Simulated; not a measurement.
**Calculated 231Pa nuclear quadrupole resonance for Na₃PaF₈**

Cell: a structure deposited in the COD, its atoms then relaxed with PBE in this cell.

Space group I4/mmm (No. 139); a = 5.4930, c = 10.9700 Å.

```
site  Wyckoff  site symmetry       x       y       z
 Na1       4d           -4m2  0.0000  0.5000  0.2500
 Na3       2b          4/mmm  0.0000  0.0000  0.5000
  Pa       2a          4/mmm  0.0000  0.0000  0.0000
   F      16m            ..m  0.2331  0.2331  0.1169
```

One atom of each set is listed; the run and its k-mesh use a cell of 12 atoms with edges of 6.72, 6.72, 6.72 Å.

All values are calculated (DFT, r2SCAN, plane waves and PAW, scalar-relativistic, 500 eV cutoff, Γ-centred 5×5×5 k-points, Fermi–Dirac smearing 0.02 eV), not measured.

231Pa: I = 3/2, Q = -1720 mb (year-2017 value). Static lattice, zero field.

Question: At which frequencies do the 231Pa NQR lines lie?

Answer: For I = 3/2 there is one line, ν = (|C_Q|/2)(1 + η²/3)^½.

```json
{"site": "Pa", "atoms": "1", "V_zz (10²¹ V/m²)": "-0.51", "C_Q (MHz)": "21.1", "η": "0.00", "line frequencies (MHz)": "10.6"}
```

An axis of threefold or higher order runs through Pa, so V_zz lies along it and η is zero.

Spin–orbit coupling is left out, which shifts gradients on Pa by tens of per cent.

A run of the calculation behind this (12 atoms in its input) took 27 s on one thread of Intel Xeon 6975P-C (Granite Rapids). Command: `dft run input.yaml --threads 1 --pin off --max-ram 3072MiB --backend cpu --events-out ev --progress --plain --runs-dir out`. The host was shared, so the time is rough. The program was a development build.
